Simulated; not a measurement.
Trial structure of Al₅GaSb₆, not yet relaxed:

```cif
data_structure
_symmetry_space_group_name_H-M 'P-4m2'
_symmetry_Int_Tables_number 115
_cell_length_a 4.0278
_cell_length_b 4.0278
_cell_length_c 17.0883
_cell_angle_alpha 90.000
_cell_angle_beta 90.000
_cell_angle_gamma 90.000
_cell_volume 277.22
loop_
_atom_site_label
_atom_site_type_symbol
_atom_site_symmetry_multiplicity
_atom_site_Wyckoff_symbol
_atom_site_fract_x
_atom_site_fract_y
_atom_site_fract_z
_atom_site_occupancy
Al1 Al 2 e 0.00000 0.00000 0.66667 1
Al2 Al 2 f 0.50000 0.50000 0.83333 1
Al3 Al 1 a 0.00000 0.00000 0.00000 1
Ga1 Ga 1 c 0.50000 0.50000 0.50000 1
Sb1 Sb 2 g 0.50000 0.00000 0.75000 1
Sb2 Sb 2 g 0.00000 0.50000 0.91667 1
Sb3 Sb 2 g 0.50000 0.00000 0.41667 1
```

Method: DFT PBE, scalar-relativistic, plane waves, PAW. Settings: cutoff 420 eV, Γ-centred mesh 4×4×1 on the computed 12-atom cell, Gaussian smearing of 0.10 eV; no spin polarisation.

Energies over the elements count from the elements' standard structures at the same level, with no fitted energy shifts.

Question: Estimate its pressure, forces and energy as it stands.

Answer: The pressure is 23.4 GPa (the mean over three directions, positive in compression), the largest force is 0.04 eV/Å, and the energy is +0.26 eV/atom against the elements. The shortest distance is 2.47 Å.

Question: Is it a good guess?

Answer: A rough one: relaxing gains about 0.43 eV/atom in 11 ionic steps and ends at −0.168 eV/atom on the finer mesh. The symmetry stays P-4m2 (No. 115). The volume per atom grows by 30.4 %, from 23.1 to 30.1 Å³. The shortest distance goes from 2.47 Å (Al–Sb and Ga–Sb) to 2.69 Å (Al–Sb and Ga–Sb). Conventional cell: a = 4.406 Å, c = 18.626 Å. Al on a site of symmetry 2mm has 4 Sb at 2.69–2.70 Å; around Ga lie 4 Sb at 2.69 Å; Sb on its first site has 4 Al at 2.70 Å; 4 more sites not described.

The last run used a 6×6×2 mesh (in the run's order of axes) for its 12-atom cell and Gaussian smearing of 0.02 eV. These runs have no spin–orbit coupling, which can matter for Sb. The relaxation can't lower the symmetry of the start, and the grade says only how near the guess is to its own end. A structure relaxed within its symmetry needn't be a true minimum.

Wall times with 12 atoms in the input, where recorded: PBE single point, 10 s; PBE cell relaxation (2 runs), 95 s to 3.4 min each. They ran on one thread of Intel Xeon Platinum 8488C (Sapphire Rapids). Launch command: `dft run input.yaml --threads 1 --pin off --max-ram 2560MiB --backend cpu --events-out ev --progress --plain --runs-dir out`. This isn't a like-for-like benchmark. The hosts were shared with other jobs. The program was a development build.
